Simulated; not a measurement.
The base level is DFT PBE, scalar-relativistic, plane waves, PAW. All cells share a 420 eV cutoff and Γ-centred k meshes spaced about 0.3 Å⁻¹ or finer (0.25 for metals, 2π included). No spin polarisation.

Structures of Li4BrF3, relaxed with PBE:

A.

```cif
data_structure
_symmetry_space_group_name_H-M 'Pmm2'
_symmetry_Int_Tables_number 25
_cell_length_a 3.5014
_cell_length_b 7.2775
_cell_length_c 4.0445
_cell_angle_alpha 90.000
_cell_angle_beta 90.000
_cell_angle_gamma 90.000
_cell_volume 103.06
loop_
_atom_site_label
_atom_site_type_symbol
_atom_site_symmetry_multiplicity
_atom_site_Wyckoff_symbol
_atom_site_fract_x
_atom_site_fract_y
_atom_site_fract_z
_atom_site_occupancy
Li1 Li 2 g 0.00000 0.19503 0.06278 1
Li2 Li 1 c 0.50000 0.00000 0.54631 1
Li3 Li 1 d 0.50000 0.50000 0.29254 1
Br1 Br 1 b 0.00000 0.50000 0.76868 1
F1 F 2 h 0.50000 0.21040 0.25301 1
F2 F 1 a 0.00000 0.00000 0.76087 1
```

B.

```cif
data_structure
_symmetry_space_group_name_H-M 'P4/mmm'
_symmetry_Int_Tables_number 123
_cell_length_a 5.4502
_cell_length_b 5.4502
_cell_length_c 4.0345
_cell_angle_alpha 90.000
_cell_angle_beta 90.000
_cell_angle_gamma 90.000
_cell_volume 119.84
loop_
_atom_site_label
_atom_site_type_symbol
_atom_site_symmetry_multiplicity
_atom_site_Wyckoff_symbol
_atom_site_fract_x
_atom_site_fract_y
_atom_site_fract_z
_atom_site_occupancy
Li1 Li 4 j 0.76000 0.76000 0.00000 1
Br1 Br 1 d 0.50000 0.50000 0.50000 1
F1 F 2 f 0.00000 0.50000 0.00000 1
F2 F 1 a 0.00000 0.00000 0.00000 1
```

C.

```cif
data_structure
_symmetry_space_group_name_H-M 'Pmn2_1'
_symmetry_Int_Tables_number 31
_cell_length_a 6.7881
_cell_length_b 5.8707
_cell_length_c 5.3494
_cell_angle_alpha 90.000
_cell_angle_beta 90.000
_cell_angle_gamma 90.000
_cell_volume 213.18
loop_
_atom_site_label
_atom_site_type_symbol
_atom_site_symmetry_multiplicity
_atom_site_Wyckoff_symbol
_atom_site_fract_x
_atom_site_fract_y
_atom_site_fract_z
_atom_site_occupancy
Li1 Li 4 b 0.29240 0.63254 0.84649 1
Li2 Li 2 a 0.00000 0.25445 0.85003 1
Li3 Li 2 a 0.00000 0.85891 0.48146 1
Br1 Br 2 a 0.00000 0.84876 0.99586 1
F1 F 4 b 0.25071 0.65262 0.49791 1
F2 F 2 a 0.00000 0.21086 0.49885 1
```

With PBE the energies per atom relative to A are: B +14 meV, C −23 meV.

**Question.** Does r2SCAN, as single points on these cells at 500 eV, keep the order?

**Answer.** The order stays C < A < B.

```json
{"cell": "A", "group": "Pmm2", "coarse PBE screen (meV/atom, to 10)": "0", "PBE, fine mesh (meV/atom)": "0", "r2SCAN at the PBE cell (meV/atom)": "0", "r2SCAN pressure (GPa)": "-1.8", "gap PBE (eV)": "4.83", "gap r2SCAN (eV)": "5.48"}
{"cell": "B", "group": "P4/mmm", "coarse PBE screen (meV/atom, to 10)": "20", "PBE, fine mesh (meV/atom)": "14", "r2SCAN at the PBE cell (meV/atom)": "22", "r2SCAN pressure (GPa)": "-1.4", "gap PBE (eV)": "5.35", "gap r2SCAN (eV)": "5.95"}
{"cell": "C", "group": "Pmn2_1", "coarse PBE screen (meV/atom, to 10)": "-30", "PBE, fine mesh (meV/atom)": "-23", "r2SCAN at the PBE cell (meV/atom)": "-21", "r2SCAN pressure (GPa)": "-1.7", "gap PBE (eV)": "5.78", "gap r2SCAN (eV)": "6.44"}
```

Energies count from A, gaps are read on the mesh, and pressure is positive in compression.

Kohn–Sham gaps at this level usually fall short of measured ones. With atoms moved at random, A, B and C came back.

Wall-clock times, where recorded: r2SCAN single point (3 runs, 8 to 16 atoms), 5.3 to 24 s each on one thread; PBE cell relaxation (3 runs, 8 to 16 atoms), 19 to 70 s each on one thread; PBE phonon run, 3.2 min on 3 threads. They ran on Intel Xeon 6975P-C (Granite Rapids). Launch command of the longest: `dft run input.yaml --threads 3 --pin off --max-ram 7680MiB --backend cpu --events-out ev --progress --plain --runs-dir out`. This isn't a like-for-like benchmark. The hosts were shared, and the program was a development build.
